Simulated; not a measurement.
An input:

```yaml
crystal:
  lattice:
    - [-3.3963007371, 3.3921843164, 1.3759013504]
    - [3.3921843164, -3.3963007371, 1.3759013504]
    - [1.7346110221, 1.7346110221, -1.3834405824]
  atoms:
    - { symbol: Pd, position: [0.9999188199, 8.11801e-05, 1.0], spin: 0.5 }
    - { symbol: Pd, position: [0.7500811801, 0.2499188199, 0.5], spin: 0.5 }
hamiltonian:
  xc: pbe
  pseudopotentials:
    kind: paw
    paw:
      Pd: "pseudopotentials/Pd.paw"
basis:
  ecutwfc: 420
  fft_grid_basis: typed
kpoints:
  mp_grid: { grid: [15, 15, 15], shift: [0, 0, 0] }
magnetization:
  spin_polarized: true
scf:
  occupations: { method: fermi_dirac, width: 0.05 }
  lower_state_search: "off"
output:
  stress: true
```

and its output:

```
Engine: dft, x86_64-unknown-linux-gnu
Pseudopotentials: kind: paw
Pseudopotential: Pd, paw, valence charge 18, recommended cutoff 420 eV (normal) 
Functional definition: PBE
  parameter kappa = 0.804
  parameter beta = 0.06672455060314922
  exchange = pbe_x(kappa = kappa, mu = beta*pi^2/3)
  correlation = pbe_c(beta = beta)
Crystal: 2 atoms, lattice volume = 32.365 Å³
Basis set: ecut = 420 eV, 637 PW (Γ)
Bands: 23, of which v1, the nominal top of the filled ones, is band 18 counted from 1 (17 counted from 0)
Symmetry: 4 space group operations
Space group: C2/c (ITA 15), of the structure as read, at distance tolerance 3.2e-5 Å
Magnetic group: BNS 15.85 (UNI 92), of the structure as read, at distance tolerance 3.2e-5 Å
k-points: 904 of 3375
Non-local potential: Pd, projectors of the file, l = 0: 2, l = 1: 2, l = 2: 2, l = 3: 1
PAW form: soft (Blöchl's): semilocal exchange-correlation on the pseudo side does not see the compensation charge
PAW one-centre angular grid: Pd, 590 points (default); XC on 64 Gauss nodes
Initial density: superposition of atomic densities (chi_scale 0.1, normalization cell)
Starting moments: Σ|m| = 1 μB on 2 of 2 sites
Initial wavefunctions: pseudopotential atomic-orbital guess
Functional: x = pbe(κ = 0.804, μ = 0.2195149727645171), c = pbe(β = 0.06672455060314922)
SCF iter   1: F=—  HF=-13947.442781 eV  |F-HF|=—  |Δ(HF+E_count)|=         —  Δρ=8.48e-2 (↑8.48e-2 ↓6.59e-2)  dr2=7.55e0  dr2_m=5.57e-2  M=0.615 μB ∫|m|=0.636 μB  β_m=0.30  ethr=3.10e-3  ⟨swp⟩=5.2  Hψ=173880  notcnv=0
spin=Collinear: Kerker preconditioning applied to the charge; magnetization (m = ρ↑ − ρ↓) channel mixes plain (no charge-response kernel on spin).
SCF iter   2: F=—  HF=-13946.138923 eV  |F-HF|=—  |Δ(HF+E_count)|=    1.30e0  Δρ=4.88e-2 (↑4.88e-2 ↓3.76e-2)  dr2=2.46e0  dr2_m=2.86e-2  M=0.599 μB ∫|m|=0.628 μB  β_m=0.30  ethr=3.10e-3  ⟨swp⟩=2.4  Hψ=83518  notcnv=0  defer=594
SCF iter   3: F=—  HF=-13945.547224 eV  |F-HF|=—  |Δ(HF+E_count)|=   5.92e-1  Δρ=1.82e-2 (↑1.32e-2 ↓1.82e-2)  dr2=1.13e-1  dr2_m=1.37e-2  M=0.594 μB ∫|m|=0.627 μB  β_m=0.30  ethr=3.10e-3  ⟨swp⟩=2.2  Hψ=68273  notcnv=0  defer=594
SCF iter   4: F=—  HF=-13945.551711 eV  |F-HF|=—  |Δ(HF+E_count)|=   4.49e-3  Δρ=7.00e-3 (↑7.00e-3 ↓4.90e-3)  dr2=6.87e-3  dr2_m=8.99e-3  M=0.571 μB ∫|m|=0.607 μB  β_m=0.30  ethr=3.13e-4  ⟨swp⟩=2.0  Hψ=93232  notcnv=0  defer=785
SCF iter   5: F=—  HF=-13945.553374 eV  |F-HF|=—  |Δ(HF+E_count)|=   1.66e-3  Δρ=4.88e-3 (↑4.88e-3 ↓4.72e-3)  dr2=1.49e-3  dr2_m=5.86e-3  M=0.553 μB ∫|m|=0.590 μB  β_m=0.30  ethr=1.91e-5  ⟨swp⟩=2.3  Hψ=56280  notcnv=0  defer=785
SCF iter   6: F=—  HF=-13945.554829 eV  |F-HF|=—  |Δ(HF+E_count)|=   1.46e-3  Δρ=3.73e-3 (↑3.73e-3 ↓3.64e-3)  dr2=5.92e-5  dr2_m=4.00e-3  M=0.537 μB ∫|m|=0.574 μB  β_m=0.30  ethr=4.14e-6  ⟨swp⟩=2.1  Hψ=67810  notcnv=0  defer=785
SCF iter   7: F=—  HF=-13945.555400 eV  |F-HF|=—  |Δ(HF+E_count)|=   5.70e-4  Δρ=3.15e-3 (↑3.15e-3 ↓3.07e-3)  dr2=3.58e-5  dr2_m=2.85e-3  M=0.521 μB ∫|m|=0.559 μB  β_m=0.30  ethr=1.65e-7  ⟨swp⟩=2.0  Hψ=66300  notcnv=0  defer=785
SCF iter   8: F=—  HF=-13945.555773 eV  |F-HF|=—  |Δ(HF+E_count)|=   3.73e-4  Δρ=2.68e-3 (↑2.62e-3 ↓2.68e-3)  dr2=2.79e-6  dr2_m=2.08e-3  M=0.508 μB ∫|m|=0.545 μB  β_m=0.30  ethr=9.94e-8  ⟨swp⟩=2.4  Hψ=76182  notcnv=0  defer=785
Mixer restart at iter 8: flushing history
spin-set hold released at iteration 8 (site moments contracting): the magnetisation degrees of freedom join the quasi-Newton model from the next iteration; the mixer history was flushed
SCF iter   9: F=—  HF=-13945.556059 eV  |F-HF|=—  |Δ(HF+E_count)|=   2.86e-4  Δρ=2.34e-3 (↑2.29e-3 ↓2.34e-3)  dr2=1.83e-6  dr2_m=1.59e-3  M=0.495 μB ∫|m|=0.532 μB  β_m=0.34  ethr=7.76e-9  ⟨swp⟩=2.0  Hψ=68899  notcnv=0  defer=785
SCF iter  10: F=—  HF=-13945.556774 eV  |F-HF|=—  |Δ(HF+E_count)|=   7.15e-4  Δρ=1.44e-3 (↑1.44e-3 ↓1.42e-3)  dr2=7.77e-7  dr2_m=6.06e-4  M=0.447 μB ∫|m|=0.482 μB  β_m=0.48  ethr=5.07e-9  ⟨swp⟩=3.2  Hψ=87868  notcnv=0  defer=785
SCF iter  11: F=—  HF=-13945.557350 eV  |F-HF|=—  |Δ(HF+E_count)|=   5.76e-4  Δρ=7.67e-4 (↑7.01e-4 ↓7.67e-4)  dr2=7.66e-6  dr2_m=1.56e-4  M=0.377 μB ∫|m|=0.406 μB  β_m=0.85  ethr=2.16e-9  ⟨swp⟩=3.0  Hψ=92384  notcnv=0  defer=785
SCF iter  12: F=—  HF=-13945.557804 eV  |F-HF|=—  |Δ(HF+E_count)|=   4.54e-4  Δρ=3.95e-4 (↑3.95e-4 ↓1.95e-4)  dr2=1.90e-5  dr2_m=2.32e-5  M=0.261 μB ∫|m|=0.280 μB  β_m=0.78  ethr=2.16e-9  ⟨swp⟩=3.4  Hψ=109537  notcnv=0  defer=785
SCF iter  13: F=—  HF=-13945.557885 eV  |F-HF|=—  |Δ(HF+E_count)|=   8.09e-5  Δρ=1.84e-4 (↑1.73e-4 ↓1.84e-4)  dr2=4.42e-7  dr2_m=9.21e-6  M=0.205 μB ∫|m|=0.219 μB  β_m=0.89  ethr=2.16e-9  ⟨swp⟩=3.0  Hψ=91897  notcnv=0  defer=785
SCF iter  14: F=—  HF=-13945.557921 eV  |F-HF|=—  |Δ(HF+E_count)|=   3.60e-5  Δρ=1.12e-4 (↑1.12e-4 ↓1.07e-4)  dr2=9.68e-8  dr2_m=3.50e-6  M=0.163 μB ∫|m|=0.174 μB  β_m=0.90  ethr=2.78e-10  ⟨swp⟩=2.1  Hψ=173594  notcnv=0
SCF iter  15: F=—  HF=-13945.557948 eV  |F-HF|=—  |Δ(HF+E_count)|=   2.77e-5  Δρ=4.20e-5 (↑3.74e-5 ↓4.20e-5)  dr2=7.64e-8  dr2_m=4.05e-7  M=0.095 μB ∫|m|=0.102 μB  β_m=0.92  ethr=2.69e-10  ⟨swp⟩=5.1  Hψ=166445  notcnv=0
SCF iter  16: F=—  HF=-13945.557953 eV  |F-HF|=—  |Δ(HF+E_count)|=   4.83e-6  Δρ=2.37e-5 (↑2.10e-5 ↓2.37e-5)  dr2=1.01e-8  dr2_m=1.38e-7  M=0.069 μB ∫|m|=0.073 μB  β_m=0.96  ethr=2.12e-10  ⟨swp⟩=5.0  Hψ=161390  notcnv=0
iter 17 did not close the SCF: its close was put off for a magnetic moment that had not settled (scf_convergence_deferred on its scf_iter line)
SCF iter  17: F=-13945.557955 eV  HF=-13945.557955 eV  |F-HF|=1.54e-8  |Δ(HF+E_count)|=   2.10e-6  Δρ=1.61e-5 (↑1.41e-5 ↓1.61e-5)  dr2=6.13e-9  dr2_m=6.28e-8  M=0.051 μB ∫|m|=0.054 μB  β_m=0.98  ethr=2.80e-11  ⟨swp⟩=5.0  Hψ=153181  notcnv=0
```

The calculation hadn't finished when its time ran out.

Time and hardware: the PBE equation of state behind this (2 atoms in its input) was stopped at its time limit after 3.5 min of wall time on one thread of Intel Xeon Platinum 8259CL (Skylake/Cascade Lake). Launch command: `dft run input.yaml --threads 1 --pin off --max-ram 3584MiB --backend cpu --events-out ev --progress --plain --runs-dir out`. The host was shared, and the program was a development build.
